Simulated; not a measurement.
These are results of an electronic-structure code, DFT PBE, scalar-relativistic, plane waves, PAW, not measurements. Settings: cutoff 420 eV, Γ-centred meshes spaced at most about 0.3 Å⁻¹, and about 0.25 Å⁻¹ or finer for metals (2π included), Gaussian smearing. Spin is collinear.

All energies are static (0 K, no zero-point motion).

**Question.** Which of these relaxed structures of Mn4Ga is the lowest in energy?
A.
(opposed moments near 2.0 μB)
Space group I4/m (No. 87). a = 5.666 Å, b = 5.666 Å, c = 3.779 Å, α = 90.00°, β = 90.00°, γ = 90.00°
```csv
atom,site,symmetry,x,y,z
Mn,8h,m..,0.2042,0.5873,0.5000
Ga,2b,4/m..,0.0000,0.0000,0.5000
```

B.
(parallel moments up to 3.5 μB, with smaller opposite ones on Mn)
Space group P6/mmm (No. 191). a = 3.645 Å, b = 3.645 Å, c = 8.246 Å, α = 90.00°, β = 90.00°, γ = 120.00°
```
atom  site  symmetry       x       y       z
  Mn    2e       6mm  0.0000  0.0000  0.1925
  Ga    1b     6/mmm  0.0000  0.0000  0.5000
  Mn    2c      -6m2  0.3333  0.6667  0.0000
```

**Answer.** A. The other, B, lies 0.76 eV/atom higher. Counting all near atoms (those within 1.25 times the shortest distance at each site; a slash parts the counts of unlike sites): A has Mn 12, Ga 12; B has Mn 3/7, Ga 2. Origin: A, invented, then shaken at random and relaxed again; B, invented.

Another magnetic order may lie lower. Cells relaxed within their symmetry can be saddle points. Some candidate types were left out of the draw beforehand, so a known form may be missing.
